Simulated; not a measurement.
AlP built on the wurtzite prototype, relaxed with r2SCAN: 9 runs, each a construction of maximally localised Wannier functions. It is hexagonal, P6_3mc (No. 186); a = 3.867 Å, c = 6.352 Å in the conventional setting, 20.56 Å³ an atom. Around Al lie 4 P at 2.37–2.38 Å; around P lie 4 Al at 2.37–2.38 Å. The cell comes from a prototype generator: it can be a known phase or a hypothetical one. Spin polarisation is off.

```
CELL_PARAMETERS angstrom
3.86657 0.00000 0.00000
-1.93328 3.34855 0.00000
0.00000 0.00000 6.35211
ATOMIC_POSITIONS crystal
Al 0.33333 0.66667 0.00016
Al 0.66667 0.33333 0.50016
P 0.33333 0.66667 0.37484
P 0.66667 0.33333 0.87484
```

Windows count from the top of the filled bands; a dash means that no such window was set (without an outer window there is no disentanglement). Rows marked drawn have settings drawn at random (some not listed).

```csv
functional,SCF mesh,trial orbitals,functions,mesh,window (eV),frozen (eV),settings,Ω total (Å²),Ω invariant (Å²),largest spread (Å²),least projectability,"interpolation miss of the model's filled bands (eV, to the nearest computed level)"
PBE,6×6×4,"P s, P p",8,6×6×4,–,–,chosen,14.08,12.66,1.82,0.84,0.047
PBE,6×6×4,"P s, P p",8,6×6×2,–,–,chosen,13.49,11.94,1.71,0.84,0.211
PBE,6×6×4,"P s, P p",8,12×12×4,–,–,chosen,14.75,13.41,1.85,0.84,0.028
PBE,6×6×4,P p,6,6×6×4,–,–,chosen,16.49,15.90,2.83,0.69,0.043
r2SCAN,6×6×4,"P s, P p",8,6×6×4,–,–,chosen,13.66,12.23,1.76,0.85,0.041
r2SCAN,6×6×4,P p,6,6×6×4,–,–,chosen,16.00,15.46,2.74,0.70,0.036
HSE06,6×6×4,"P s, P p",8,6×6×4,–,–,chosen,13.50,12.12,1.73,0.85,–
PBE,6×6×4,P p,6,6×6×4,-17.2 to +9.8,–,drawn,6.78,6.25,1.13,0.02,1.196
PBE,6×6×4,"P s, P p",8,3×3×3,–,–,drawn,12.03,10.58,1.66,0.85,0.425
```

For P s, P p with PBE the spread goes 13.49 Å² (6×6×2), 14.08 Å² (6×6×4), 14.75 Å² (12×12×4): finite differences on a coarse mesh understate it.

Time and hardware: 9 timed runs behind this (inputs of 4 atoms) took 1.7 s to 1.7 min of wall time each (median 3.3 s), on 4 threads of Arm Neoverse V2. Launch command: `dft run input.yaml --threads 4 --pin off --max-ram 3686MiB --backend cpu --events-out ev --progress --plain --runs-dir out`. The hosts were shared with other jobs. The program was a development build.
